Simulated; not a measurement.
input.yaml

```yaml
crystal:
  lattice:
    - [14.0, 0.0, 0.0]
    - [0.0, 14.4, 0.0]
    - [0.0, 0.0, 14.8]
  atoms:
    - { symbol: Ni, position: [0.5, 0.5, 0.5], spin: 0.01 }
  symmetry: { detect: false, time_reversal: true }
hamiltonian:
  xc: pbesol
  pseudopotentials:
    kind: paw
    paw:
      Ni: "pseudopotentials/Ni.paw"
basis:
  ecutwfc: 420
  fft_grid_basis: typed
kpoints:
  mp_grid: { grid: [1, 1, 1], shift: [0, 0, 0] }
magnetization:
  spin_polarized: true
scf:
  occupations: { method: fermi_dirac, width: 0.01 }
```

Terminal output

```
Warning: the record states the generating functional pbe (its physics header spells it `PBE`), which answers neither for hamiltonian.xc's functional nor for the pbesol family's — results may be inconsistent (PPs are generated against a specific XC)
Engine: dft, aarch64-unknown-linux-gnu
Pseudopotentials: kind: paw
Pseudopotential: Ni, paw, valence charge 18, recommended cutoff 420 eV (normal) 
Functional definition: PBEsol
  exchange = pbesol_x
  correlation = pbesol_c
Crystal: 1 atoms, lattice volume = 2983.680 Å³
Basis set: ecut = 420 eV, 58327 PW (Γ)
Bands: 14, of which v1, the nominal top of the filled ones, is band 9 counted from 1 (8 counted from 0)
Symmetry: 1 space group operations
k-points: 1
Non-local potential: Ni, projectors of the file, l = 0: 3, l = 1: 2, l = 2: 3, l = 3: 1
PAW form: soft (Blöchl's): semilocal exchange-correlation on the pseudo side does not see the compensation charge
PAW frozen core: Ni, regenerated for the run's functional, and the local potential with it (the file was generated under x = pbe(κ = 0.804, μ = 0.2195149727645171), c = pbe(β = 0.06672455060314922))
PAW one-centre angular grid: Ni, 590 points (default); XC on 64 Gauss nodes
Initial density: superposition of atomic densities (neutral atoms: chi_scale 0, normalization atom)
Starting moments: Σ|m| = 0.01 μB on 1 of 1 site
Initial wavefunctions: pseudopotential atomic-orbital guess
Functional: x = pbesol(κ = 0.804, μ = 0.12345679012345678), c = pbesol(β = 0.046)
SCF iter   1: F=—  HF=-5798.148830 eV  |F-HF|=—  |Δ(HF+E_count)|=         —  Δρ=1.70e-2 (↑1.70e-2 ↓3.96e-3)  dr2=3.89e0  dr2_m=2.93e0  M=1.240 μB ∫|m|=1.245 μB  β_m=0.30  ethr=3.10e-3  ⟨swp⟩=8.0  Hψ=212  notcnv=0
Mixer restart at iter 1: flushing history
spin=Collinear: Resta preconditioning applied to the charge; magnetization (m = ρ↑ − ρ↓) channel mixes plain (no charge-response kernel on spin).
SCF iter   2: F=—  HF=-5799.597566 eV  |F-HF|=—  |Δ(HF+E_count)|=    1.45e0  Δρ=1.55e-2 (↑7.45e-3 ↓1.55e-2)  dr2=1.17e0  dr2_m=3.54e0  M=2.000 μB ∫|m|=2.006 μB  β_m=0.36  ethr=3.10e-3  ⟨swp⟩=4.5  Hψ=91  notcnv=0
SCF iter   3: F=—  HF=-5798.656956 eV  |F-HF|=—  |Δ(HF+E_count)|=   9.41e-1  Δρ=9.15e-3 (↑9.15e-3 ↓4.43e-3)  dr2=3.58e0  dr2_m=2.36e-1  M=2.000 μB ∫|m|=2.004 μB  β_m=0.29  ethr=3.10e-3  ⟨swp⟩=3.0  Hψ=76  notcnv=0
SCF iter   4: F=—  HF=-5799.153761 eV  |F-HF|=—  |Δ(HF+E_count)|=   4.97e-1  Δρ=1.29e-3 (↑4.45e-4 ↓1.29e-3)  dr2=7.49e-2  dr2_m=8.12e-3  M=2.000 μB ∫|m|=2.004 μB  β_m=0.37  ethr=3.10e-3  ⟨swp⟩=4.0  Hψ=76  notcnv=0
SCF iter   5: F=—  HF=-5799.216740 eV  |F-HF|=—  |Δ(HF+E_count)|=   6.30e-2  Δρ=1.88e-3 (↑2.37e-4 ↓1.88e-3)  dr2=9.87e-2  dr2_m=2.22e-2  M=2.000 μB ∫|m|=2.004 μB  β_m=0.69  ethr=4.16e-4  ⟨swp⟩=4.0  Hψ=60  notcnv=0
SCF iter   6: F=—  HF=-5799.391533 eV  |F-HF|=—  |Δ(HF+E_count)|=   1.75e-1  Δρ=3.39e-4 (↑2.94e-4 ↓3.39e-4)  dr2=1.17e-4  dr2_m=2.71e-3  M=2.000 μB ∫|m|=2.003 μB  β_m=0.84  ethr=4.16e-4  ⟨swp⟩=4.5  Hψ=67  notcnv=0
SCF iter   7: F=—  HF=-5799.397868 eV  |F-HF|=—  |Δ(HF+E_count)|=         —  Δρ=2.22e-3 (↑1.39e-4 ↓2.22e-3)  dr2=1.80e-2  dr2_m=3.43e-2  M=2.000 μB ∫|m|=2.019 μB  β_m=0.84  ethr=6.48e-7  ⟨swp⟩=3.0  Hψ=75  notcnv=0
...
Mixer restart at iter 37: flushing history
iteration 37: the SCF's residuals had fallen too slowly under its mixing. It goes on by minimising its free energy, and can end on another state than longer mixing would; under `scf.algorithm: density_mixing` no SCF does so, but by `scf.convergence.dm_fallback`
SCF iter  38: F=—  HF=-5799.505221 eV  |F-HF|=—  |Δ(HF+E_count)|=   6.10e-3  Δρ=3.01e-4 (↑3.01e-4 ↓2.10e-4)  dr2=4.54e-3  dr2_m=1.34e-4  M=2.000 μB ∫|m|=2.039 μB  ethr=4.40e-9  ⟨swp⟩=4.5  Hψ=290  notcnv=0
SCF iter  39: F=—  HF=-5799.508258 eV  |F-HF|=—  |Δ(HF+E_count)|=   3.04e-3  Δρ=6.60e-4 (↑7.03e-5 ↓6.60e-4)  dr2=2.77e-3  dr2_m=2.77e-3  M=2.000 μB ∫|m|=2.041 μB  ethr=4.40e-9  ⟨swp⟩=6.0  Hψ=183  notcnv=0
SCF iter  40: F=—  HF=-5799.509644 eV  |F-HF|=—  |Δ(HF+E_count)|=   1.39e-3  Δρ=1.37e-4 (↑2.32e-5 ↓1.37e-4)  dr2=1.45e-4  dr2_m=1.40e-4  M=2.000 μB ∫|m|=2.043 μB  ethr=4.40e-9  ⟨swp⟩=5.0  Hψ=182  notcnv=0
SCF iter  41: F=—  HF=-5799.509836 eV  |F-HF|=—  |Δ(HF+E_count)|=   1.92e-4  Δρ=7.86e-5 (↑5.58e-6 ↓7.86e-5)  dr2=7.40e-5  dr2_m=4.22e-5  M=2.000 μB ∫|m|=2.044 μB  ethr=4.40e-9  ⟨swp⟩=4.5  Hψ=164  notcnv=0
SCF iter  42: F=—  HF=-5799.509836 eV  |F-HF|=—  |Δ(HF+E_count)|=   1.70e-7  Δρ=3.43e-5 (↑1.95e-6 ↓3.43e-5)  dr2=5.67e-6  dr2_m=8.41e-6  M=2.000 μB ∫|m|=2.043 μB  ethr=4.40e-9  ⟨swp⟩=3.0  Hψ=112  notcnv=0
SCF iter  43: F=—  HF=-5799.509836 eV  |F-HF|=—  |Δ(HF+E_count)|=   5.91e-7  Δρ=4.33e-6 (↑6.03e-7 ↓4.33e-6)  dr2=1.04e-7  dr2_m=1.40e-7  M=2.000 μB ∫|m|=2.043 μB  ethr=4.40e-9  ⟨swp⟩=1.0  Hψ=79  notcnv=0
SCF iter  44: F=-5799.509836 eV  HF=-5799.509836 eV  |F-HF|=8.00e-11  |Δ(HF+E_count)|=   8.58e-8  Δρ=6.37e-7 (↑9.84e-8 ↓6.37e-7)  dr2=2.55e-9  dr2_m=2.84e-9  M=2.000 μB ∫|m|=2.043 μB  ethr=5.56e-10  ⟨swp⟩=1.0  Hψ=81  notcnv=0
SCF iter  45: F=-5799.509836 eV  HF=-5799.509836 eV  |F-HF|=8.46e-11  |Δ(HF+E_count)|=  8.19e-12  Δρ=6.38e-7 (↑9.85e-8 ↓6.38e-7)  dr2=2.56e-9  dr2_m=2.84e-9  M=2.000 μB ∫|m|=2.043 μB  ethr=1.42e-11  ⟨swp⟩=1.0  Hψ=84  notcnv=0
SCF 1 converged in 45 iterations: F = -5799.509836 eV  dr2 = 2.56e-9
iteration 45: the least curvature of the free energy that was read at this close is 0.001 (0.068 in the run's own bands): near zero (its residual is 0.007), and the free energy falls along no way that was tried (none was if the reading's last walks met no value under 0.05)
at 4 of the mixer's solves, the last at iteration 36, it left a direction of its history that read negative out of its fit and stepped the other way along it
SCF converged after 45 iterations
Stability not told: the SCF's own minimisation came to no verdict on its close, and a probe of this close did not settle it; the lowest value that the minimisation read is 2.7e-2 (residual 1.7e-3): no lower mode is shown, and none is ruled out
Magnetization: 2.0000 μB (10.0000 up, 8.0000 down)
Absolute magnetization: 2.0434 μB (∫|ρ↑−ρ↓|, with the PAW one-centre terms)
Spin contamination: 0.0009 ħ² per cell (⟨S²⟩ above its minimum at these occupations)
Per-site moments (μB) at R_I (Å): [(1.9999833461932635, 5.775)]
Free energy (F): -5799.509836 eV
Harris-Foulkes:  -5799.509836 eV  (|F-HF|=8.46e-11)
Internal energy: -5799.496963 eV  (E = F + TS)
E sigma→0 (E₀):  -5799.503399 eV
Entropy (-TS):   -0.012874 eV (-12.874 meV/atom)
Fermi energy:    -4.012539 eV
--- Per-component energies (eV) ---
  E_band       = -661.269858
  E_kinetic    = 280.914806
  E_local      = -8231.488700  (includes V_loc(G=0)·N_el)
  E_nonlocal   = 655.493884
  E_hartree    = 3641.695637
  E_xc         = -77.257002
  E_vxc        = -99.568520  (∫ρ·V_xc dr)
  E_paw        = -1609.664855  (= ΣΔE_a)
  E_vpaw       = -550.013138  (= ΣTr[D̂ρ^β])
  E_aug_tail   = 0.000495  (compensation charges beyond the density's cutoff)
  E_ewald      = -459.388518
  E_core_change = 0.197289  (= ΣΔE_core)
  E_smearing   = -0.012874  (= −TS)
  E_closure    = 0.000000  (closes the sum)
  Σ components = -5799.509836   (vs F -5799.509836, Δ=0.00e0)
--- Band table (eV) ---
  k-point 0 ↑: bands = ["-106.5993", "-67.2989", "-67.2985", "-66.9749", "-6.0664", "-5.6534", "-5.3597", "-5.1822", "-5.1821", "-4.9306", "-0.9549", "-0.9544", "-0.8031", "-0.0964"]
  k-point 0 ↓: bands = ["-105.3966", "-66.0654", "-66.0653", "-65.8539", "-4.5422", "-4.3930", "-4.3928", "-4.0190", "-4.0061", "-3.8060", "-0.2945", "-0.1484", "-0.1464", "0.0145"]
```

Launched by

```sh
dft run input.yaml --threads 4 --pin off --max-ram 8192MiB --backend cpu --events-out ev --progress --plain --runs-dir out
```

On 4 threads of Arm Neoverse V2 (shared host) this took about 82 s of wall time and 310 s of CPU time, with 1.6 GiB at the peak.
